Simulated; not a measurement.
**rocksalt-structured LaS**

Computed with an electronic-structure code (plane waves, PAW, 420 eV cutoff): PBE, scalar-relativistic, no spin polarisation, Γ-centred 10×10×10 mesh, 0.05 eV Gaussian smearing. The datasets are the program's generated set soft_2.

```yaml
crystal:
  lattice:
    - [0.00000, 2.94118, 2.94118]
    - [2.94118, 0.00000, 2.94118]
    - [2.94118, 2.94118, 0.00000]
  atoms:
    - { symbol: La, position: [0.50000, 0.50000, 0.50000] }
    - { symbol: S, position: [0.00000, 0.00000, 0.00000] }
```

The start was a prototype's sites filled with these elements; the Crystallography Open Database holds the compound in this structure.

The run above is the reference. The same cell was run again with other input settings; several of them aren't fit for production, so the rows show the settings' effect and aren't properties of the material.

```tsv
keys changed	outcome	ΔE (meV/atom)	P (GPa)	gap on the mesh (eV)	cell moment (μB)	largest force component (eV/Å)	SCF iterations	rough core-seconds	new warnings
none (reference)	converged	0.0	0.0	metal	–	0.000	–	–	–
kpoints.mp_grid.grid: [10, 10, 10] → [8, 8, 8]	converged	1.3	0.0	metal	–	0.000	6	3	–
basis.ecutwfc: 420 → "200 eV"; scf.algorithm: "density_mixing"	converged	667.9	0.6	metal	–	0.000	6	1.7	cutoff below recommended
basis.ecutwfc: 420 → "18.4 Ry"	converged	156.5	0.2	metal	–	0.000	6	2.1	cutoff below recommended
scf.algorithm: "density_mixing"	converged	0.0	0.0	metal	–	0.000	6	3	–
```

ΔE is the energy with the smearing extrapolated to zero. It is left out where the change alters the Hamiltonian or the spin treatment. The varied runs start from atomic densities (corrected by the program's trained start where that serves), with the default search for lower states unless a row changes it.

(1) What happens with these changes: hamiltonian.xc: "pbe" → "pbesol"?

(2) What happens with these changes: scf.lower_state_search: "light"; basis.ecutrho_ratio: 4 → 8; hamiltonian.xc: "pbe" → "r2scan"?

Answers:

(1) outcome converged, P (GPa) -3.2, gap on the mesh (eV) metal, largest force component (eV/Å) 0.000, SCF iterations 6, rough core-seconds 4.

(2) outcome converged, P (GPa) 0.3, gap on the mesh (eV) metal, largest force component (eV/Å) 0.000, SCF iterations 7, rough core-seconds 9, new warnings cutoff below recommended.

Changing scf.algorithm only steers the path to self-consistency, so the energy stays within 0.5 meV/atom.

2 further runs (cut off, refused for memory, with changed atoms or starts, or in doubt) are left out.

Of the reference: Spin–orbit coupling, which matters for such heavy elements, is left out. The cell is a metal with an odd number of electrons, and spin polarisation wasn't tried.

Hardware used for the timed runs behind this: 2 threads of Arm Neoverse N1. The hosts were shared with other jobs. The program was a development build.
